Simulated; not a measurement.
# Energy ranking of NbGaNiP₃ structures

Method: DFT PBE, scalar-relativistic, plane waves, PAW. Settings: cutoff 420 eV, Γ-centred meshes spaced at most about 0.3 Å⁻¹, and about 0.25 Å⁻¹ or finer for metals (2π included), Gaussian smearing. Cells run with spin keep no moment; the others have no spin polarisation.

Formation energies are uncorrected and refer to the elements' standard structures at the same level. The references include black phosphorus.

Temperature and zero-point effects are left out. Larger cells and other orderings weren't all tried, so the list isn't exhaustive. A magnetic state wasn't ruled out in cells without spin, among them P-6m2, P3m1. The reference form of P is held partly by dispersion forces, which this level lacks.

Invented guesses were relaxed alike, and ends that match in structure were merged. ΔE counts from the first row. Coordination counts P atoms around Ga, Nb and Ni (those within 1.25 times the shortest such distance or 1.15 times the sum of covalent radii; a plus sign parts nearer from farther groups; the shortest distance is added where it is long for a bond).

```json
{"#": "1", "reached from": "LaFeCuNi3 type (P-6m2)", "type and space group": "P-6m2 (No. 187)", "atoms": "6", "Å³/atom": "16.1", "coordination": "Nb 6, Ga 12 from 3.3 Å, Ni 6", "ΔE (meV/atom)": "0", "gap on mesh (eV)": "0.00"}
{"#": "2", "reached from": "random cell", "type and space group": "P3m1 (No. 156)", "atoms": "6", "Å³/atom": "15.8", "coordination": "Nb 3, Ga 3+1 from 2.8 Å, Ni 1+3 from 3.3 Å", "ΔE (meV/atom)": "72", "gap on mesh (eV)": "0.00"}
{"#": "3", "reached from": "random cell", "type and space group": "Cmmm (No. 65)", "atoms": "6", "Å³/atom": "19.4", "coordination": "Nb 4, Ga 2+4, Ni 2", "ΔE (meV/atom)": "179", "gap on mesh (eV)": "0.00"}
```

The lowest: Space group P-6m2 (No. 187), hexagonal, a = 5.504 Å, c = 3.681 Å. Nb has 6 P at 2.58 Å, 3 Ga at 3.18 Å and 3 Ni at 3.18 Å; Ga is surrounded by 3 Ni at 3.18 Å, 3 Nb at 3.18 Å and 12 P at 3.32 Å; around Ni lie 6 P at 2.29 Å, 3 Ga at 3.18 Å and 3 Nb at 3.18 Å; P has 2 Ni at 2.29 Å, 2 P at 2.36 Å, 2 Nb at 2.58 Å, 2 P at 3.14 Å and 4 Ga at 3.32 Å. Its energy over the elements is −0.06 eV/atom. Whether it is stable depends on the other phases of the system, which aren't compared here. An observed structure of this formula, if there is one, may be missing.

```cif
data_structure
_symmetry_space_group_name_H-M 'P-6m2'
_symmetry_Int_Tables_number 187
_cell_length_a 5.5039
_cell_length_b 5.5039
_cell_length_c 3.6814
_cell_angle_alpha 90.000
_cell_angle_beta 90.000
_cell_angle_gamma 120.000
_cell_volume 96.58
loop_
_atom_site_label
_atom_site_type_symbol
_atom_site_symmetry_multiplicity
_atom_site_Wyckoff_symbol
_atom_site_fract_x
_atom_site_fract_y
_atom_site_fract_z
_atom_site_occupancy
Nb1 Nb 1 a 0.00000 0.00000 0.00000 1
Ga1 Ga 1 c 0.33333 0.66667 0.00000 1
Ni1 Ni 1 e 0.66667 0.33333 0.00000 1
P1 P 3 k 0.80977 0.61954 0.50000 1
```

The second: Space group P3m1 (No. 156), trigonal, a = 3.344 Å, c = 9.793 Å. Around Nb lie 3 P at 2.52 Å and 3 Ni at 2.58 Å; Ga is surrounded by 3 Ni at 2.48 Å, 3 P at 2.75 Å, 1 Nb at 3.25 Å and 1 P at 3.32 Å; around Ni lie 3 Ga at 2.48 Å and 3 Nb at 2.58 Å; P on its first site has 3 P at 2.36 Å and 3 Ga at 2.75 Å; 2 more sites not described. Counting P atoms around Ga, Nb and Ni, the first has Nb 6, Ga 12 from 3.3 Å, Ni 6 and the second has Nb 3, Ga 3+1 from 2.8 Å, Ni 1+3 from 3.3 Å. The first holds P–P units of three or more atoms (shortest 2.36 Å); the second holds P–P nets (shortest 2.36 Å). Cells relaxed within their symmetry can be saddle points. Some types were kept out of the candidates beforehand, so the set may lack a known form.
